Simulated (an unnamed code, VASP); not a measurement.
## Two plane-wave programs on BeTe

```
Be Te
1.0
     1.78700   -4.79745    0.00000
     1.78700    4.79745    0.00000
     0.00000    0.00000    3.56915
Be Te
1 1
Direct
  0.49162 0.49064 0.50458
  0.00698 0.00046 0.99636
```

Change from the starting cell: atoms moved at random, drawn with an rms of 0.05 Å.

Alike in both runs: task single point; functional PBE; k mesh 8 × 8 × 8; occupations fermi-dirac, width 0.05 eV; no spin polarisation.

```csv
,VASP,unnamed code
version,VASP 6.6.1,unnamed code
potentials or method,"VASP PAW PBE potentials, release 64 (Be, Te)",unnamed-code PAW
plane-wave cutoff (eV),520,420
valence electrons in the cell,8,18
```

|  | VASP | unnamed code | unnamed code less VASP |
| --- | --- | --- | --- |
| gap on the k mesh at the Fermi level (eV) | none | none | - |
| pressure (GPa) | 0.1 | 0.1 | -0.08 |
| largest component of the traceless stress (GPa) | 0.15 | 0.14 | -0.010 |
| rms of the force components (eV/Å) | 0.066 | 0.063 | -0.0028 |

Atom by atom the forces differ by 0.003 eV/Å (rms over components). A gap of «none» marks a metal or a gap that the smearing closes. With one functional, cell and mesh, what is left measures potentials, basis and numerics. The two sets of potentials don't hold the same shells in valence.

Spin-orbit coupling is left out, which matters for the levels of Te.

Time and hardware:

- unnamed code: 9.6 s of wall time on 1 thread of an Intel Xeon at 2.3 GHz, started by `dft run input.yaml --threads 1 --pin off --max-ram 3584MiB --backend cpu --events-out ev --progress --plain --runs-dir out`.

Each run was timed once on a host shared with other jobs, which can slow it. A run may also have computed things that aren't shown. The unnamed code was a development build.
